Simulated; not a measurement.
Structures of Na$_{3}$ZrB: which is lowest?

Plane-wave DFT with scalar-relativistic PAW potentials, cutoff 420 eV, Γ-centred meshes chosen by cell and gap, Gaussian smearing with energies taken to zero width. Every cell was relaxed (cell and atoms) in a run of its own, within the symmetry of its start. Functional: PBE.

Relaxed structures (starts from databases or built by putting these elements on another compound's sites):
A. P4mm, 5 atoms in the computed cell, a = 3.640 Å, c = 8.638 Å; sites (symmetry × multiplicity) Na 2mm. × 2 + 4mm × 1, Zr 4mm × 1, B 4mm × 1; start: built
B. Amm2, 5 atoms in the computed cell, a = 3.566 Å, b = 10.971 Å, c = 7.099 Å; sites (symmetry × multiplicity) Na m.. × 4 + mm2 × 2, Zr mm2 × 2, B mm2 × 2; start: built

Problem. Rank them by energy. Could pressure change the order?

Solution.
```csv
structure,group,E − E(lowest) (meV/atom),V (Å³/atom),gap on mesh (eV)
A,P4mm,0.0,22.89,0.00
B,Amm2,9.3,27.77,0.00
```

A is lowest, 9 meV/atom under B. The lowest is also the densest of these, so pressure wouldn't bring one of the others in at first order. Other structures may lie lower than all of these, and vibrations aren't counted.

Run times: 3 timed runs behind this (PBE cell relaxation; inputs of 5 atoms) took 12 to 91 s of wall time each, on one thread of Intel Xeon 6975P-C (Granite Rapids) or virtual AMD Turin (Zen 5). The hosts were shared with other jobs. The program was a development build.
